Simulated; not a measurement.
Level of theory: DFT PBE, scalar-relativistic, plane waves, PAW, and for the lanthanide a 4f-in-core norm-conserving potential. Settings: cutoff 660 eV, Γ-centred meshes spaced at most about 0.3 Å⁻¹, and about 0.25 Å⁻¹ or finer for metals (2π included), Gaussian smearing. No spin polarisation.

Each guess is relaxed in cell and atoms at zero pressure, on a coarse mesh first where it starts far from rest and then on a converged one. The steps can't lower the symmetry of the start, but it can rise. Energies are static (0 K, no zero-point motion).

Two unrelaxed guesses for Pr₂F:

Guess 1.

```
Pr F
1.0
     4.85723    0.00000    0.00000
    -2.42862    4.20649    0.00000
     0.00000    0.00000    3.38904
Pr F
2 1
Direct
  0.33333 0.66667 0.50000
  0.66667 0.33333 0.50000
  0.00000 0.00000 0.50000
```

Guess 2.

```
Pr F
1.0
     4.14886    0.00000    0.00000
    -2.07443    3.59302    0.00000
     0.00000    0.00000    4.38691
Pr F
2 1
Direct
  0.33333 0.66667 0.50000
  0.66667 0.33333 0.50000
  0.00000 0.00000 0.00000
```

Question: Which guess leads to the lower structure, and by how much?

Answer: Guess 1 ends lower, by 270 meV/atom. Guess 1: P6/mmm at 23.1 Å³/atom → P6/mmm at 26.0 Å³/atom; Guess 2: P6/mmm at 21.8 Å³/atom → P6/mmm at 26.2 Å³/atom. Counting F atoms around Pr (those within 1.25 times the shortest such distance or 1.15 times the sum of covalent radii, 1.27 where that leaves under three; the shortest distance is added where it exceeds 1.18 times the sum of covalent radii), the end of guess 1 has Pr 3 and the end of guess 2 has Pr 6 from 3.5 Å. End of guess 1. Conventional cell: a = 5.150 Å, c = 3.401 Å. Pr has 3 F at 2.97 Å, 3 Pr at 2.97 Å and 2 Pr at 3.40 Å; F is surrounded by 6 Pr at 2.97 Å and 2 F at 3.40 Å. End of guess 2. Conventional cell: a = 5.306 Å, c = 3.222 Å. Around Pr lie 5 Pr at 3.06–3.22 Å, 6 F at 3.46 Å and 6 Pr at 4.45 Å; F has 2 F at 3.22 Å and 12 Pr at 3.46 Å.

Ends held by symmetry can be saddle points. Neither end is the lowest form computed: that has the cuprite type, space group Pn-3m (No. 224) and lies 1.30 eV/atom below the better end. In P6/mmm at 26.0 Å³/atom, P6/mmm at 26.2 Å³/atom an odd number of valence electrons (the lanthanide is held trivalent, its 4f shell in the core) allows no gap without spin; another valence of the lanthanide, a larger cell or a magnetic state could open one. Some structure types and database cells were kept out of the candidates from the start, so a known form may be missing.

The lanthanide is trivalent by construction, without f bands, f moments or other valences.
